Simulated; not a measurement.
A crystal relaxed with r2SCAN has space group P-4m2 (No. 115) and a = 3.465 Å, c = 9.820 Å.

```
atom  site       x       y       z
  As    2e  0.0000  0.0000  0.2408
   B    2g  0.0000  0.5000  0.1203
  As    1b  0.5000  0.5000  0.0000
   B    2g  0.0000  0.5000  0.6406
  Xx    1c  0.5000  0.5000  0.5000
```

r2SCAN gives an indirect gap of 1.03 eV, from Γ to Γ–Z (0.89 of the way from Γ); the least direct gap is 1.12 eV at Γ. HSE06 gives an indirect gap of 1.51 eV, from Γ to Γ–Z (0.89 of the way from Γ); the least direct gap is 1.61 eV at Γ. The PBE gap is indirect, 0.87 eV (Γ to Γ–Z (0.90 of the way from Γ)), below the direct gap of 0.98 eV at Γ. Meshes: r2SCAN 8×8×4, HSE06 4×4×2, PBE 8×8×4. r2SCAN's ε∞ is 9.8 along x and y, 9.9 along z.

**Question.** Which element is Xx?
A. Ta
B. Bi
C. N
D. Sb

**Answer.** D. Xx is Sb: B4SbAs3, ordered on the zincblende lattice (P-4m2) with 8 atoms a cell. As is surrounded by 4 B at 2.09–2.10 Å; B is surrounded by 4 As at 2.10 Å; As is surrounded by 4 B at 2.10 Å; B is surrounded by 2 As at 2.09 Å and 2 Sb at 2.22 Å; Sb is surrounded by 4 B at 2.22 Å.

No spin polarisation. The prototype was imposed, so other structures may be more stable.

No spin-orbit coupling is included; it can move band edges with weight on the heavy atoms by tenths of an eV.

Where an edge lies off the special points, it is a point of the mesh or the k point where a search put PBE's edge or least direct gap, reused for the other functionals, whose own edges may lie a little apart.

The meshes of the hybrids are coarse, so their gaps aren't converged to the digits shown.

Time and hardware: 7 timed runs behind this (inputs of 8 atoms) took 3.9 to 61 s of wall time each (median 12 s), on 4 threads of AMD EPYC 9R45 (Zen 5). Among them: PBE band structure, 3.9 s; r2SCAN single point, 4.8 s; r2SCAN relaxation, 10 s; PBE relaxation, 12 s; HSE06 single point, 32 s. The times give a sense of scale, and aren't a controlled comparison. The hosts were shared, so the times are rough. The program was a development build.
